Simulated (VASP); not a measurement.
A run of VASP 6.6.1 is set up as follows.

Contents of POSCAR:

```
CdTe
1.0
    0.0000000000      3.2565982400      3.2565982400
    3.2565982400      0.0000000000      3.2565982400
    3.2565982400      3.2565982400      0.0000000000
Cd Te
1 1
Direct
    0.0000000000      0.0000000000      0.0000000000
    0.2500000000      0.2500000000      0.2500000000
```

Contents of INCAR.step1:

```
PREC     = Accurate       # precision mode
ENCUT    = 520            # plane-wave cutoff, eV
ISMEAR   = -1             # smearing method
SIGMA    = 0.02           # smearing width, eV
LREAL    = False          # projectors in reciprocal space
LASPH    = True           # aspherical terms in the spheres
NELM     = 60             # most SCF steps
GGA      = PE             # functional
ALGO     = Normal         # electronic algorithm
EDIFF    = 1E-4           # SCF threshold, eV
LWAVE    = True           # write WAVECAR
LCHARG   = False          # write CHGCAR
```

INCAR.step2

```
PREC     = Accurate       # precision mode
ENCUT    = 520            # plane-wave cutoff, eV
EDIFF    = 1E-7           # SCF threshold, eV
ISMEAR   = -1             # smearing method
SIGMA    = 0.02           # smearing width, eV
LREAL    = False          # projectors in reciprocal space
LASPH    = True           # aspherical terms in the spheres
NELM     = 60             # most SCF steps
ALGO     = Normal         # electronic algorithm
ISIF     = 2              # what is computed and relaxed
LWAVE    = False          # write WAVECAR
LCHARG   = False          # write CHGCAR
METAGGA  = R2SCAN         # meta-GGA
LMIXTAU  = True         
IBRION   = 2              # ionic algorithm
NSW      = 50             # ionic steps
EDIFFG   = -0.01          # ionic threshold
ISTART   = 1
```

The input KPOINTS:

```
regular mesh
0
Gamma
  8 8 8
```

Potentials or basis: VASP PAW PBE potentials, release 64 (Cd, Te).

Launch:

```sh
$ cat potpaw_PBE.64/Cd/POTCAR potpaw_PBE.64/Te/POTCAR > POTCAR
$ cp INCAR.step1 INCAR
$ mpirun -np 1 vasp_std > vasp.out
$ cp INCAR.step2 INCAR
$ mpirun -np 1 vasp_std > vasp.out
```

Problem. Predict the band gap on the k mesh.

Solution. 1.22 eV.

Final structure:
```yaml
crystal:
  lattice:
    - [0.00000, 3.25660, 3.25660]
    - [3.25660, 0.00000, 3.25660]
    - [3.25660, 3.25660, 0.00000]
  atoms:
    - { symbol: Cd, position: [0.00000, 0.00000, 0.00000] }
    - { symbol: Te, position: [0.25000, 0.25000, 0.25000] }
```

Caveat: the relaxation stopped at its first step, so nothing moved; spin-orbit coupling is left out, which moves the levels of the heavy elements.

**Measured values to compare with.**

A printed reference work, data compilation reports, for a bulk crystal of CdTe at 0 K: band gap 1.607 eV.

Against the measured gap of CdTe, 1.607 eV (0 K; a printed reference work, data compilation), the calculated 1.22 eV is off by -0.38 eV. Spin-orbit coupling on Cd, Te is left out. The value is that of r2SCAN, without temperature or zero-point motion.

The r2SCAN relaxation behind this (2 atoms in its input) took 84 s of wall time on one MPI rank of Intel Xeon Platinum 8488C (Sapphire Rapids). The host was shared with other jobs.
